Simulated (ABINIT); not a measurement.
# TaS2 (P4/mmm) in ABINIT: reference runs, part 2 of 2

ABINIT 10.8.3 (patched build).

**4. Equation of state, PBE**

The input, run.abi:

```
# Datasets: one volume each
ndtset 7
getwfk -1
scalecart1 3*0.9795861087
scalecart2 3*0.9864848297
scalecart3 3*0.9932883884
scalecart4 3*1.0000000000
scalecart5 3*1.0066227096
scalecart6 3*1.0131594038
scalecart7 3*1.0196128224

# Pseudopotentials
pp_dirpath "./"
pseudos "Ta.GGA_PBE-JTH.xml, S.GGA_PBE-JTH.xml"

# Structure
acell 5.7602253786 5.7602253786 13.8628796722
rprim
     1.0000000000     0.0000000000     0.0000000000
     0.0000000000     1.0000000000     0.0000000000
     0.0000000000     0.0000000000     1.0000000000
ntypat 2
znucl 73 16
natom 3
typat 1 2 2
xred
     0.0000000000     0.0000000000     0.0000000000
     0.5000000000     0.5000000000     0.2023900000
     0.5000000000     0.5000000000     0.7976100000

# Plane-wave basis
ecut 20.0
pawecutdg 40.0
pawxcdev 0

# k points
kptopt 1
ngkpt 9 9 4
nshiftk 1
shiftk 0.0 0.0 0.0

# Exchange and correlation
ixc 11

# Bands and occupations
nband 17
occopt 3
tsmear 0.00183747

# SCF cycle
nstep 100
tolvrs 1.0e-9

# Output
iomode 3
prtwf 1
prtden 0
prteig 0
prtebands 0
```

Potentials or basis: JTH PAW PBE v2.0.

Started as:

```console
$ abinit run.abi > log 2>&1
```

run.abo:

```text
.Version 10.8.3 of ABINIT
 DATASET    1 : space group P4/m m m (#123); Bravais tP (primitive tetrag.)
================================================================================
 Values of the parameters that define the memory need for DATASET  1.
     intxc =       0    ionmov =       0      iscf =      17    lmnmax =      18
     lnmax =       6     mgfft =      60  mpssoang =       3    mqgrid =    3867
     natom =       3  nloc_mem =       2    nspden =       1   nspinor =       1
    nsppol =       1      nsym =      16    n1xccc =       1    ntypat =       2
    occopt =       3   xclevel =       2
       mpw =        1872          nfft =       34560          nkpt =          45
 PAW method is used; the additional fine FFT grid is defined by:
   mgfftf=        80    nfftf =    103680
================================================================================
================================================================================
[... 71 lines left out ...]
 DATASET    7 : space group P4/m m m (#123); Bravais tP (primitive tetrag.)
================================================================================
 Values of the parameters that define the memory need for DATASET  7.
     intxc =       0    ionmov =       0      iscf =      17    lmnmax =      18
     lnmax =       6     mgfft =      60  mpssoang =       3    mqgrid =    4025
     natom =       3  nloc_mem =       2    nspden =       1   nspinor =       1
    nsppol =       1      nsym =      16    n1xccc =       1    ntypat =       2
    occopt =       3   xclevel =       2
       mpw =        2110          nfft =       34560          nkpt =          45
 PAW method is used; the additional fine FFT grid is defined by:
   mgfftf=        90    nfftf =    116640
================================================================================
================================================================================

--------------------------------------------------------------------------------
------------- Echo of variables that govern the present computation ------------
--------------------------------------------------------------------------------
 -outvars: echo values of preprocessed input variables --------
            acell      5.7602253786E+00  5.7602253786E+00  1.3862879672E+01 Bohr
              amu      1.80947900E+02  3.20660000E+01
             ecut      2.00000000E+01 Hartree
           getwfk          -1
              ixc          11
[... 170 lines left out ...]

================================================================================

--- !BeginCycle
iteration_state: {dtset: 1, }
solver: {iscf: 17, nstep: 100, nline: 4, wfoptalg: 10, }
tolerances: {tolvrs: 1.00E-09, }
...
[... 1434 lines left out ...]
-Cartesian components of stress tensor (GPa)         [Pressure= -5.7135E+00 GPa]
- sigma(1 1)=  6.39933297E+00  sigma(3 2)=  0.00000000E+00
- sigma(2 2)=  6.39933297E+00  sigma(3 1)=  0.00000000E+00
- sigma(3 3)=  4.34193824E+00  sigma(2 1)=  0.00000000E+00

== END DATASET(S) ==============================================================
================================================================================

 -outvars: echo values of variables after computation  --------
            acell      5.7602253786E+00  5.7602253786E+00  1.3862879672E+01 Bohr
           etotal1    -7.9695419218E+01
           etotal2    -7.9697349885E+01
           etotal3    -7.9698452343E+01
           etotal4    -7.9698802179E+01
           etotal5    -7.9698469065E+01
           etotal6    -7.9697535105E+01
           etotal7    -7.9696033786E+01
            fcart1    -0.0000000000E+00  1.4912383473E-30 -0.0000000000E+00
                      -3.5789720336E-29 -3.4298481989E-29  1.4016644380E-02
                       3.5789720336E-29  3.2807243641E-29 -1.4016644380E-02
            fcart2    -0.0000000000E+00 -0.0000000000E+00 -0.0000000000E+00
                      -0.0000000000E+00 -0.0000000000E+00  8.8298525500E-03
                      -0.0000000000E+00 -0.0000000000E+00 -8.8298525500E-03
            fcart3    -0.0000000000E+00 -0.0000000000E+00  2.8912057933E-19
                      -0.0000000000E+00  1.1030001862E-30  4.0506172080E-03
                      -0.0000000000E+00 -1.1030001862E-30 -4.0506172080E-03
            fcart4    -0.0000000000E+00 -0.0000000000E+00 -0.0000000000E+00
[... 52 lines left out ...]
           xangst3     0.0000000000E+00  0.0000000000E+00  0.0000000000E+00
                       1.5138608989E+00  1.5138608989E+00  1.4747520050E+00
                       1.5138608989E+00  1.5138608989E+00  5.8119321443E+00
           xangst4     0.0000000000E+00  0.0000000000E+00  0.0000000000E+00
                       1.5240899990E+00  1.5240899990E+00  1.4847168478E+00
                       1.5240899990E+00  1.5240899990E+00  5.8512031472E+00
           xangst5     0.0000000000E+00  0.0000000000E+00  0.0000000000E+00
                       1.5341836044E+00  1.5341836044E+00  1.4945496963E+00
                       1.5341836044E+00  1.5341836044E+00  5.8899539665E+00
           xangst6     0.0000000000E+00  0.0000000000E+00  0.0000000000E+00
                       1.5441461147E+00  1.5441461147E+00  1.5042548363E+00
                       1.5441461147E+00  1.5441461147E+00  5.9282014922E+00
           xangst7     0.0000000000E+00  0.0000000000E+00  0.0000000000E+00
                       1.5539817054E+00  1.5539817054E+00  1.5138363356E+00
                       1.5539817054E+00  1.5539817054E+00  5.9659617554E+00
             xred      0.0000000000E+00  0.0000000000E+00  0.0000000000E+00
                       5.0000000000E-01  5.0000000000E-01  2.0239000000E-01
                       5.0000000000E-01  5.0000000000E-01  7.9761000000E-01
 Calculation completed.
```

Run time: 7.1 min. Hardware: 1 thread of Intel Xeon Platinum 8375C at 2.90GHz (Ice Lake), shared host; peak memory 0.19 GiB.

What came out:

| Item | Value |
| --- | --- |
| Equilibrium volume | 22.72 Å³/atom |
| Bulk modulus at fixed shape and positions | 108 GPa |
| Pressure derivative of the bulk modulus | 4.0 |

Energy against volume, from the lowest point:
| volume (Å³/atom) | energy (meV/atom) |
| --- | --- |
| 21.357 | 30.69 |
| 21.812 | 13.17 |
| 22.266 | 3.17 |
| 22.720 | 0.00 |
| 23.175 | 3.02 |
| 23.629 | 11.49 |
| 24.084 | 25.11 |

Caveat: pressures at fixed basis lie under the slope of the energies; the cell was scaled at fixed shape and fractional positions, which overstates the stiffness of a crystal with free parameters, most of all of layers and chains; this functional lacks dispersion, which binds the layers, so the pressure and a relaxed spacing across them are unreliable. The run has no spin-orbit coupling, so splittings on Ta are missing.

**5. Summary**

| task | cell | gap on the mesh (eV) | pressure (GPa) | largest force (eV/Å) |
| --- | --- | --- | --- | --- |
| single point | as given | none | -0.1 | 0.02 |
| single point | atoms moved at random, drawn with an rms of 0.05 Å | none | 1.1 | 1.39 |
| equation of state | as given | - | - | - |

Alike in all rows: level PBE; potentials or basis JTH PAW PBE v2.0; no spin polarisation; k mesh 9 × 9 × 4; cutoff (eV) 544; smearing fermi-dirac 0.05 eV.

Caveats: this functional lacks dispersion, which binds the layers, so the pressure and a relaxed spacing across them are unreliable (some runs); pressures at fixed basis lie under the slope of the energies (some runs); the cell was scaled at fixed shape and fractional positions, which overstates the stiffness of a crystal with free parameters, most of all of layers and chains (some runs).

Absolute energies hang on the potentials; compare differences alone.
